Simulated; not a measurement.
Stackings of close-packed layers of HgTe (tetrahedral net, letters for double layers), each relaxed to a stress under 0.05 GPa; h and k mark layers whose two neighbours have the same or different letters; energies count from the stacking AB (P6_3mc).

These are results of DFT PBE, scalar-relativistic, plane waves, PAW, not measurements.

Cutoff 420 eV, Gaussian smearing of 0.10 eV, energies at zero smearing, symmetry of each start kept, no spin polarisation.

```csv
start,atoms,k mesh,excess energy (meV/atom),spacing of like layers (Å),a (Å)
ABC (kkk),6,12×12×4,-8.5,3.838,4.701
ABCB (hkhk),8,12×12×3,-4.0,3.849,4.699
ABCACB (hkkhkk),12,12×12×2,-5.5,3.845,4.700
ABACB (hhkkk),10,12×12×3,-5.0,3.846,4.700
```

Zero in every row: gap on the mesh (eV).

Spin-orbit coupling is left out, which matters for the bands of heavy elements.

Small energy differences in metals hang on the k mesh (about 10 mJ/m² or 1 to 2 meV/atom on the mesh of the relaxation).

The bands only touch here, so at this level the crystal is a zero-gap semiconductor or semimetal, not an ordinary metal; spin–orbit coupling, left out, can open or move such a gap.

Cost: 5 timed runs behind this (PBE cell relaxation; inputs of 4 to 12 atoms) needed 47 s to 7.7 min of wall time each (median 3.1 min), on one thread of Intel Xeon 6975P-C (Granite Rapids). The hosts were shared, and the program was a development build.
